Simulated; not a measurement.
Two states of CoF$_{2}$

```
CELL_PARAMETERS angstrom
4.78433 0.00000 0.00000
0.00000 4.78433 0.00000
0.00000 0.00000 3.14499
ATOMIC_POSITIONS crystal
Co 0.00000 0.00000 0.00000
Co 0.50000 0.50000 0.50000
F 0.30400 0.30400 0.00000
F 0.69600 0.69600 0.00000
F 0.80400 0.19600 0.50000
F 0.19600 0.80400 0.50000
```

Single point with PBE. Cutoff 420 eV, PAW datasets, 5×5×7 Γ-centred k mesh, fermi-dirac filling (width 0.1 eV).

State A: Co1 up, Co2 up (collinear spin). State B: Co1 up, Co2 down (collinear spin).

**Question.** Compare the two self-consistent states.

**Answer.** State B is lower by 8.8 meV an atom at zero smearing.

```tsv
state	free energy (meV/atom)	largest moment in a small sphere (μB)	net moment (μB/cell)	gap on mesh (eV)	pressure (GPa)	largest force (eV/Å)
A	8.6	2.58	6.00	0.36	0.8	0.10
B	0.0	2.52	0.00	0.52	0.6	0.10
```

Origin: a known structure type with other elements, at an estimated volume, so it need not be a known compound. Caveats: gaps of Fe, Co and Ni magnets come out low on these datasets; an odd or shifted mesh can miss the band edges, so this level's true gap may be smaller.

Of two timed runs behind this (inputs of 6 atoms), the shorter took 47 s of wall time and the longer 54 s, on one thread (processor not recorded). The program was a development build.
